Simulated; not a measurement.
B started on a Cs site in cubic perovskite CsSnI3, 40 atoms, charge 0

All numbers come from an electronic-structure code (PAW, plane waves, no spin–orbit coupling) at the single k point (¼, ¼, ¼) without its symmetry partners. The atoms were relaxed with PBEsol in a fixed cell; other functionals are single points on those atoms unless said otherwise. The valence top and gap of the host come from its small cell on a dense mesh, with the band extrema sought between the mesh points, lined up by the mean potential, PBEsol gap 0.15 eV, HSE06 gap 0.52 eV.

Cell: a = 12.314 Å, b = 12.314 Å, c = 12.314 Å, α = 90.00°, β = 90.00°, γ = 90.00°.

Nearest atoms after relaxation, from the placed atom (for vacancies from the middle of the vacant sites): I at 2.61 Å, I at 2.61 Å, I at 2.65 Å, Sn at 3.46 Å.

Chemical potentials μ are those of reference phases of the elements at zero temperature by the same functional (the usual solids, diamond for C, grey Sn, and the molecules H2, N2, O2, F2, Cl2, Br2 and S8).

```csv
functional,E(defect) − E(host) − Σ nμ + q·E_VBM (eV),monopole (eV),alignment (eV),formation energy at E_F = VBM (eV),moment (μB),"wall time, shared host"
PBEsol,7.08,0.00,0.00,7.08,0 (no spin),21 s on NVIDIA GB200 (relaxation)
```

Q: Estimate the formation energy and moment that HSE06 gives on these atoms.

A: 7.36 eV at E_F = VBM, moment 0 (no spin).

All elements are taken at their own reference at once; growth conditions shift these energies, within the limits that competing phases set.

The ideal cubic host may itself distort, and that gain is in these energies.

One k point and a cell of this size can leave errors of several tenths of an eV in such numbers.
